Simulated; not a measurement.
All numbers below come from an electronic-structure code, DFT PBE, scalar-relativistic, plane waves, PAW. All cells share a 420 eV cutoff and Γ-centred k meshes spaced about 0.3 Å⁻¹ or finer (0.25 for metals, 2π included). No spin polarisation.

All energies are static (0 K, no zero-point motion).

Two relaxed structures of In2TeBr4:

A. Space group I4/mmm (No. 139), tetragonal, a = 7.832 Å, c = 8.599 Å. Around In lie 8 Br at 3.51 Å, 2 In at 4.30 Å and 4 Te at 4.47 Å; Te is surrounded by 4 Br at 2.78 Å and 8 In at 4.47 Å; around Br lie 1 Te at 2.78 Å and 4 In at 3.51 Å.

B. Space group Pm (No. 6), monoclinic, a = 6.951 Å, b = 4.129 Å, c = 9.130 Å, β = 93.2°. In on its first site is surrounded by 6 Br at 2.73–2.84 Å; around In on its second site lie 1 Br at 3.13 Å, 2 Te at 3.15 Å and 2 Br at 3.60 Å; Te has 2 Br at 2.74–2.86 Å and 2 In at 3.15 Å; Br on its first site has 1 In at 2.73 Å, 1 Te at 2.86 Å and 2 In at 3.60 Å; Br on its second site is surrounded by 1 In at 2.73 Å and 1 Te at 2.74 Å; 2 more sites not described.

Question: Which is lower in energy, and by how much?

Answer: B is lower, by 26 meV/atom. A has space group I4/mmm (No. 139), 37.7 Å³/atom and a gap of 1.28 eV on its mesh; B has space group Pm (No. 6), 37.4 Å³/atom and no gap. The shortest distance is 2.78 Å (Te–Br) in A and 2.73 Å (In–Br) in B. Both come from trial cells of a structure search, whose lowest cell (Pm, 39.4 Å³/atom) lies 75 meV/atom below the lower of the two.

Weakly bound directions are ill-defined at this level, which has no dispersion term (Pm), and this can change margins and order among such cells. These runs have no spin–orbit coupling, which can matter for Te. Kohn–Sham gaps at this level usually fall short of measured ones. The missing spin–orbit coupling can work the other way here. The zero gap of Pm may come from the functional, which often closes small gaps. Cells relaxed within their symmetry can be saddle points. Some structure types and database cells were kept out of the candidates from the start, so a known form may be missing.

Timing: 3 of the runs behind this (PBE cell relaxation; inputs of 7 atoms) needed 3.6 to 15 min of wall time each, on one thread of AMD EPYC (Zen 3). Launch command: `dft run input.yaml --threads 1 --pin off --max-ram 2560MiB --backend cpu --events-out ev --progress --plain --runs-dir out`. The hosts were shared, and the program was a development build.
